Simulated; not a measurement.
Level of theory: DFT PBE, scalar-relativistic, plane waves, PAW. All cells share a 420 eV cutoff and Γ-centred k meshes spaced at most about 0.3 Å⁻¹ (about 0.25 or finer for metals, 2π included). No spin polarisation.

Temperature and zero-point effects are left out.

Two forms of LaNb4O were relaxed alike.

A.

```
CELL_PARAMETERS angstrom
3.94816 0.00000 0.00000
0.00000 3.94816 0.00000
0.00000 0.00000 7.96162
ATOMIC_POSITIONS crystal
La 0.00000 0.00000 0.00000
Nb 0.50000 0.00000 0.66556
Nb 0.00000 0.50000 0.33444
Nb 0.50000 0.00000 0.33444
Nb 0.00000 0.50000 0.66556
O 0.50000 0.50000 0.50000
```

B.

```
CELL_PARAMETERS angstrom
3.77290 0.00000 0.00000
0.00000 3.77290 0.00000
0.00000 0.00000 8.87856
ATOMIC_POSITIONS crystal
La 0.50000 0.50000 0.50000
Nb 0.00000 0.00000 0.77755
Nb 0.50000 0.50000 0.15662
Nb 0.50000 0.50000 0.84338
Nb 0.00000 0.00000 0.22245
O 0.00000 0.00000 0.00000
```

Question: Which would you expect to be lower, and how large is the difference?

Answer: A is lower, by 30 meV/atom. A has space group P4/mmm (No. 123), 20.7 Å³/atom and no gap on its mesh; B has space group P4/mmm (No. 123), 21.1 Å³/atom and no gap. Counting La or Nb atoms around O (for each partner element, those within 1.25 times its shortest distance or 1.15 times the sum of covalent radii, where it is the nearest in units of that sum or under 1.3), A has O 8 and B has O 2. Even the lower one lies +0.23 eV/atom against the reference forms of the elements (uncorrected), so neither is stable at this level. Both come from invented guesses. The lowest form computed isn't among them: it has space group P4/mmm (No. 123), 21.8 Å³/atom and lies 116 meV/atom below the best shown.

A magnetic state wasn't ruled out in cells without spin, among them P4/mmm at 20.7 Å³/atom, P4/mmm at 21.1 Å³/atom. Cells relaxed within their symmetry can be saddle points. Some structure types and database cells were kept out of the candidates from the start, so a known form may be missing.
